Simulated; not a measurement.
Here is an unrelaxed guess for Y2AlN3.

```cif
data_structure
_symmetry_space_group_name_H-M 'I-4m2'
_symmetry_Int_Tables_number 119
_cell_length_a 3.5384
_cell_length_b 3.5384
_cell_length_c 15.0120
_cell_angle_alpha 90.000
_cell_angle_beta 90.000
_cell_angle_gamma 90.000
_cell_volume 187.95
loop_
_atom_site_label
_atom_site_type_symbol
_atom_site_symmetry_multiplicity
_atom_site_Wyckoff_symbol
_atom_site_fract_x
_atom_site_fract_y
_atom_site_fract_z
_atom_site_occupancy
Y1 Y 4 e 0.50000 0.50000 0.33333 1
Al1 Al 2 b 0.50000 0.50000 0.00000 1
N1 N 4 f 0.50000 0.00000 0.41667 1
N2 N 2 c 0.00000 0.50000 0.25000 1
```

Computed with DFT PBE, scalar-relativistic, plane waves, PAW. Plane waves to 420 eV, a k mesh through Γ of 6×6×6 on the computed 6-atom cell and Gaussian smearing (0.10 eV); no spin polarisation.

Energies over the elements count from the elements' standard structures at the same level (N₂ as a molecule), with no fitted energy shifts.

**Question.** How far from equilibrium is it?

**Answer.** The pressure is 5.2 GPa (the mean over three directions, positive in compression), the largest force is 3.28 eV/Å, and the energy is −1.06 eV/atom against the elements. The shortest distance is 2.17 Å.

**Question.** Is it a good guess?

**Answer.** A rough one: relaxing gains about 0.22 eV/atom in 16 ionic steps and ends at −1.274 eV/atom on the finer mesh. The symmetry stays I-4m2 (No. 119). The volume per atom shrinks by 6.2 %, from 15.7 to 14.7 Å³. The shortest distance goes from 2.17 Å (Al–N and Y–N) to 1.96 Å (Al–N). The ratio c/a of the conventional cell changes by a factor of 0.77. Conventional cell: a = 3.787 Å, c = 12.293 Å. Around Y lie 4 N at 2.27–2.30 Å, 2 N at 2.97 Å and 4 Al at 3.21 Å; around Al lie 4 N at 1.96 Å and 8 Y at 3.21 Å; N on a site of symmetry 2mm has 2 Al at 1.96 Å and 2 Y at 2.27 Å; 1 more site not described.

The last run used a 10×10×10 mesh for its 6-atom cell and Gaussian smearing of 0.02 eV. The relaxation can't lower the symmetry of the start, and the grade says only how near the guess is to its own end. A structure relaxed within its symmetry needn't be a true minimum. Another cell of Y2AlN3 relaxed alike, in P-3m1, lies 58 meV/atom lower, so this cell isn't the stable form at this level.

Wall time of the runs with 6 atoms in the input, where recorded: PBE single point, 8.7 s; PBE cell relaxation (3 runs), 96 s to 3 min each. They ran on one thread of Intel Xeon at 2.5 GHz (Skylake/Cascade Lake). Launch command: `dft run input.yaml --threads 1 --pin off --max-ram 2560MiB --backend cpu --events-out ev --progress --plain --runs-dir out`. This isn't a like-for-like benchmark. The hosts were shared, so the times are rough. The program was a development build.
